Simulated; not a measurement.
# Strain and the gap of CSiHH (chair-type functionalised monolayer)

A free-standing chair-type functionalised monolayer of CSiHH, relaxed with r2SCAN. The sheet's in-plane cell has a = 3.103 Å, b = 3.103 Å (γ = 120.0°), and its outermost atoms lie 3.16 Å apart along the normal. Around C lie 1 H at 1.10 Å and 3 Si at 1.88 Å; around Si lie 1 H at 1.49 Å and 3 C at 1.88 Å; around H lie 1 C at 1.10 Å; around H lie 1 Si at 1.49 Å.

The axes x, y and z are those of this cell:
```xyz
4
Lattice="3.1033 0.0000 0.0000 -1.5517 2.6876 0.0000 0.0000 0.0000 29.8707" Properties=species:S:1:pos:R:3 pbc="T T F"
C     0.0000    1.7917   10.2930
Si    1.5517    0.8959    9.7227
H     0.0000    1.7917   11.3940
H     1.5517    0.8959    8.2358
```
The sheet repeats along a and b alone.

Unstrained: With PBE the gap is 3.752 eV and direct, at Γ. The r2SCAN gap is direct at Γ: 4.409 eV. HSE06 gives a direct gap of 4.585 eV at Γ. Meshes: PBE 12×12×1, r2SCAN 12×12×1, HSE06 6×6×1. Strains are changes of length per length, and xy shears are angles. After each strain the atoms were relaxed again with r2SCAN within the symmetry that the strain leaves, so tilts or polar shifts that break it weren't tested; points keep the names that they have in the unstrained zone. No spin polarisation. The prototype was imposed, so other structures may be more stable.

Changes of the least gap in eV (an overlap counts as a negative gap):
```json
{"strain": "xy shear, engineering strain (angle) -0.5 %", "area change (%)": "0.0", "space group": "–", "PBE": "-0.023", "r2SCAN": "-0.025", "HSE06": "-0.024", "energy rise, r2SCAN (meV/atom)": "0.1"}
{"strain": "in-plane biaxial +0.5 %", "area change (%)": "+1.0", "space group": "–", "PBE": "+0.042", "r2SCAN": "+0.043", "HSE06": "+0.038", "energy rise, r2SCAN (meV/atom)": "0.5"}
{"strain": "uniaxial +2.0 % along x", "area change (%)": "+2.0", "space group": "–", "PBE": "-0.010", "r2SCAN": "-0.093", "HSE06": "-0.018", "energy rise, r2SCAN (meV/atom)": "3.4"}
{"strain": "uniaxial -2.5 % along y", "area change (%)": "-2.5", "space group": "–", "PBE": "-0.247", "r2SCAN": "-0.254", "HSE06": "-0.240", "energy rise, r2SCAN (meV/atom)": "5.6"}
```

Xy shear, engineering strain (angle) -0.5 %. HSE06: the gap goes from 4.585 to 4.561 eV (-0.024 eV). Stress change with r2SCAN, compression positive: xx 0.00, yy 0.00, xy +0.27 N/m.

In-plane biaxial +0.5 %. HSE06: the gap goes from 4.585 to 4.623 eV (+0.038 eV). Stress change with r2SCAN, compression positive: xx -0.79, yy -0.79 N/m. For HSE06, dE_g/d ln A = 3.8 eV over this step.

Uniaxial +2.0 % along x, other directions held. r2SCAN: the gap goes from 4.409 to 4.316 eV (-0.093 eV); it turns from direct (Γ) to indirect (Γ → M [(0, -1/2, 0)]). HSE06: the gap goes from 4.585 to 4.567 eV (-0.018 eV). Stress change with r2SCAN, compression positive: xx -2.55, yy -0.51 N/m.

Uniaxial -2.5 % along y, other directions held. HSE06: the gap goes from 4.585 to 4.345 eV (-0.240 eV). Stress change with r2SCAN, compression positive: xx +0.76, yy +3.51 N/m.

The meshes of the hybrids are coarse, so their gaps aren't converged to the digits shown.

Wall time of the runs with 4 atoms in the input: PBE single point (5 runs), 2.2 to 6.8 s each; r2SCAN single point (5 runs), 5.3 to 16 s each; HSE06 single point (5 runs), 24 to 45 s each. They ran on 4 threads of Arm Neoverse V2. Launch command: `dft run input.yaml --threads 4 --pin off --max-ram 5529MiB --backend cpu --events-out ev --progress --plain --runs-dir out`. The times give a sense of scale, and aren't a controlled comparison. The hosts were shared, so the times are rough. The program was a development build.
